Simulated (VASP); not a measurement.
Runs of VASP 6.6.1 on SmS. Symmetry: P-6m2, No. 187, hexagonal system. Conventional cell: a = 4.021 Å, b = 4.021 Å, c = 3.925 Å, α = 90.00°, β = 90.00°, γ = 120.00°. Around Sm (site symmetry -6m2) lie 6 S at 3.04 Å. Around S (site symmetry -6m2) lie 6 Sm at 3.04 Å. Measurements of this composition are mostly on another form, of space group No. 225.

```csv
level,spin,U,fixed moment (μB),gap on the mesh (eV),pressure (GPa),moment (μB)
r2SCAN+U,"collinear, random start",Sm f U = 3 eV,-,none,-4.9,6.00
r2SCAN+U,"collinear, ferromagnetic start",Sm f U = 6 eV,2,-,-1.6,2.00
r2SCAN+U,"collinear, zero start",Sm f U = 3 eV,-,-,-5.2,(c)
PBEsol+U,"collinear, ferromagnetic start",Sm f U = 2 eV,-,none,-6.1,5.99
r2SCAN+U,"collinear, ferromagnetic start",Sm f U = 3 eV,-,none,(d),6.00
PBEsol,"collinear, random start",-,-,none,(b),6.00
r2SCAN+U,"collinear, ferromagnetic start",Sm f U = 6 eV,-,none,-6.6,6.00
r2SCAN+U,"collinear, ferromagnetic start",Sm f U = 3 eV,0,-,(a),0.00
PBEsol+U,"collinear, random start",Sm f U = 2 eV,-,none,-6.2,5.99
r2SCAN+U,"collinear, random start",Sm f U = 6 eV,-,0.19,-0.8,6.00
```

Alike in all rows: task single point; potentials or basis VASP PAW PBE potentials, release 64 (Sm, S); cell as given; k mesh 6 × 6 × 5; cutoff (eV) 520; smearing gaussian 0.05 eV.

**Question.** Estimate the missing entries.

**Answer.** (a) -3.2; (b) -7.2; (c) 3.99; (d) -4.8.

Caveats: the magnetic or orbital state may not be the lowest; the PAW data sets were made with another functional, which shifts forces and pressure a little; spin-orbit coupling is left out, which moves the levels of the heavy elements; the moment is held away from its start (some runs); the total moment is fixed, so each spin has its own Fermi level (some runs); the bands computed are all filled at some k points, so no gap is given (some runs); without U or exact exchange the f levels are misplaced, which can close gaps and shift moments and volumes (some runs).

A k mesh can miss the band edges, and the runs leave out spin-orbit coupling on Sm.

A gap of «none» marks a metal or a gap under the smearing width.

Wall-clock times with 2 atoms in the input: PBEsol+U single point (2 runs), 42 s to 2.3 min each; PBEsol single point, 97 s; r2SCAN+U single point (7 runs), 2.3 to 5.1 min each. They ran on one MPI rank of Intel Xeon 6975P-C (Granite Rapids). Launch command: `mpirun -np 1 vasp_std > vasp.out`. This isn't a like-for-like benchmark. The hosts were shared, so the times are rough.
